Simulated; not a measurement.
LiTaO3 in the LiNbO3 structure at its r2SCAN geometry, run at 2 levels of theory. The cell comes from a prototype generator: it can be a known phase or a hypothetical one. Spin polarisation is off.

The DDH-PBE0 input:
```yaml
crystal:
  lattice:
    - [2.5682678655, 1.4827901435, 4.6000710368]
    - [-2.5682678655, 1.4827901435, 4.6000710368]
    - [0.0, -2.9655802869, 4.6000710369]
  atoms:
    - { symbol: Li, position: [0.7795157861, 0.7795157861, 0.7795157861] }
    - { symbol: Li, position: [0.2795157861, 0.2795157861, 0.2795157861] }
    - { symbol: Ta, position: [0.4964691515, 0.4964691515, 0.4964691515] }
    - { symbol: Ta, position: [0.9964691515, 0.9964691515, -0.0035308485] }
    - { symbol: O, position: [0.6124853156, 0.2216737607, 0.861855986] }
    - { symbol: O, position: [0.861855986, 0.6124853156, 0.2216737607] }
    - { symbol: O, position: [0.1124853156, 0.361855986, 0.7216737607] }
    - { symbol: O, position: [0.2216737607, 0.861855986, 0.6124853156] }
    - { symbol: O, position: [0.7216737607, 0.1124853156, 0.361855986] }
    - { symbol: O, position: [0.361855986, 0.7216737607, 0.1124853156] }
  host: atoms
kpoints:
  mp_grid: { grid: [4, 4, 4] }
  band_path:
    path:
      - [0.0, 0.0, 0.0]
      - [-0.5, -0.5, -0.5]
      - [-0.5, -0.235935687, -0.764064313]
      - [-0.235935687, 0.235935687, -0.5]
      - [0.0, 0.0, -0.5]
      - [0.0, 0.3679678435, -0.3679678435]
      - [-0.3679678435, 0.0, -0.6320321565]
      - [-0.5, 0.0, -0.5]
      - [0.145833, 0.145833, 0.177083]
    npoints: 1
hamiltonian:
  xc:
    exchange: pbe
    correlation: pbe
    exx: { coeff: inverse_dielectric }
scf:
  occupations: { method: fixed }
  n_extra_bands: 6
output:
  forces: true
  stress: true
  eigenvalues: true
  write_density: true
  write_potential: true
  elf: true
  volumetric_format: npy
```

Main results, then, where recorded, the levels near the gap in eV from the Fermi energy (columns number the bands from 0), one row a point of the path (Γ, T, H₂, H₀, L, S₀, S₂, F, (0.146, 0.146, 0.177)):
```
Crystal: 10 atoms, lattice volume = 105.108 Å³
Symmetry: 6 space group operations
Space group: R3c (ITA 161)
```
```
ε∞ on k-mesh 4×4×4 of a primitive cell: xx 4.9555, yy 4.9555, zz 5.0217; 3/Tr ε∞, of that cell with its empty space = 0.20090086497773402
Basis set: ecut = 420 eV, 2079 PW (Γ)
Bands: 40, of which v1, the nominal top of the filled ones, is band 34 counted from 1 (33 counted from 0)
k-points: 13 of 64 (time reversal used)
hybrid outer 1: dexx = +2.424e-2 eV, tail = 2.19e-5 eV
hybrid outer 2: dexx = +4.024e-7 eV, tail = 5.19e-9 eV, Δε = 1.10e-3 eV, ΔF = 7.74e-3 eV/Å
Free energy (F): -23687.561095 eV
Fermi energy:    6.533113 eV
--- Forces (eV/Å), atoms counted from 1 ---
  atom   1  Li      0.00000      0.00000    -0.01198
  atom   2  Li      0.00000      0.00000    -0.01198
  atom   3  Ta      0.00000      0.00000      0.00756
  atom   4  Ta      0.00000      0.00000      0.00756
  atom   5  O       0.00730      0.04935      0.00151
  atom   6  O     -0.04639    -0.01836      0.00151
  atom   7  O       0.04639    -0.01836      0.00151
  atom   8  O       0.03909    -0.03100      0.00151
  atom   9  O     -0.00730      0.04935      0.00151
  atom  10  O     -0.03909    -0.03100      0.00151
--- Stress (GPa, compression-positive) ---
        0.165631       0.000000       0.000000
        0.000000       0.165631       0.000000
        0.000000       0.000000       0.288671
  P = ⅓ Tr σ = 0.2066 GPa (2.066 kbar)
```
```tsv
band_30	band_31	band_32	band_33	band_34	band_35	band_36
-0.521	-0.346	0.000	0.000	5.746	5.746	6.102
-0.300	-0.300	-0.300	-0.300	7.207	7.207	7.513
-0.701	-0.701	-0.322	-0.322	6.300	6.300	7.224
-0.701	-0.701	-0.322	-0.322	6.300	6.300	7.224
-0.353	-0.353	-0.249	-0.249	6.550	6.550	7.292
-0.858	-0.527	-0.433	-0.154	5.925	6.475	7.205
-0.858	-0.527	-0.433	-0.154	5.925	6.475	7.205
-0.922	-0.573	-0.437	-0.277	5.801	6.444	7.096
-0.568	-0.510	0.001	0.025	5.980	6.060	6.253
```

The DDH-PBE0 gap is indirect, 5.72 eV (k = (0.146, 0.146, 0.177) to Γ), below the direct gap of 5.75 eV at Γ.

Question: In the first input these blocks are replaced (the band path and keys that only write files left aside):
```yaml
hamiltonian:
  xc: pbe0
```
(crystal.host left out)
What comes out?

Answer:
```
Basis set: ecut = 420 eV, 2079 PW (Γ)
Bands: 40, of which v1, the nominal top of the filled ones, is band 34 counted from 1 (33 counted from 0)
k-points: 13 of 64 (time reversal used)
hybrid outer 1: dexx = +4.602e-2 eV, tail = 5.05e-5 eV
hybrid outer 2: dexx = +1.153e-6 eV, tail = 1.51e-8 eV, Δε = 1.74e-3 eV, ΔF = 1.57e-2 eV/Å
hybrid outer 3: dexx = +4.168e-10 eV, tail = 2.64e-10 eV, Δε = 3.25e-5 eV, ΔF = 1.85e-4 eV/Å
Free energy (F): -23686.859365 eV
Fermi energy:    6.228914 eV
--- Forces (eV/Å), atoms counted from 1 ---
  atom   1  Li      0.00000      0.00000    -0.01193
  atom   2  Li      0.00000      0.00000    -0.01193
  atom   3  Ta      0.00000      0.00000      0.02193
  atom   4  Ta      0.00000      0.00000      0.02193
  atom   5  O       0.01012      0.09900    -0.00333
  atom   6  O     -0.09080    -0.04074    -0.00333
  atom   7  O       0.09080    -0.04074    -0.00333
  atom   8  O       0.08068    -0.05826    -0.00333
  atom   9  O     -0.01012      0.09900    -0.00333
  atom  10  O     -0.08068    -0.05826    -0.00333
--- Stress (GPa, compression-positive) ---
       -1.087301       0.000000       0.000000
        0.000000      -1.087301       0.000000
        0.000000       0.000000      -0.899293
  P = ⅓ Tr σ = -1.0246 GPa (-10.246 kbar)
```
```tsv
band_30	band_31	band_32	band_33	band_34	band_35	band_36
-0.531	-0.345	0.000	0.000	6.207	6.207	6.564
-0.306	-0.306	-0.306	-0.306	7.689	7.689	8.002
-0.710	-0.710	-0.329	-0.329	6.765	6.765	7.706
-0.710	-0.710	-0.329	-0.329	6.765	6.765	7.706
-0.360	-0.360	-0.254	-0.254	7.020	7.020	7.774
-0.871	-0.535	-0.438	-0.158	6.386	6.943	7.686
-0.871	-0.535	-0.438	-0.158	6.386	6.943	7.686
-0.939	-0.578	-0.443	-0.282	6.262	6.911	7.574
-0.576	-0.519	0.001	0.025	6.443	6.524	6.718
```
PBE0 gives an indirect gap of 6.18 eV, from k = (0.146, 0.146, 0.177) to Γ; the least direct gap is 6.21 eV at Γ. The mean pressure at these positions is -1.0 GPa, compression counted positive. The stress of a hybrid is loosely converged here.

Totals of different functionals can't be compared.

Spin-orbit coupling is left out, which matters wherever the heavy atoms make up the band edges.

The meshes of the hybrids are coarse, so their gaps aren't converged to the digits shown.

Timing: 6 timed runs behind this (inputs of 10 atoms) took 5.9 s to 1.8 min of wall time each (median 47 s), on 4 threads of AMD EPYC 7R43 (Zen 3). For example: PBE band structure, 5.9 s; r2SCAN relaxation, 36 s; PBE relaxation, 38 s; PBE0 single point, 90 s. Launch command: `dft run input.yaml --threads 4 --pin off --max-ram 7372MiB --backend cpu --events-out ev --progress --plain --runs-dir out`. Each time covers all that its run computed. The machines were shared, and the program was a development build.
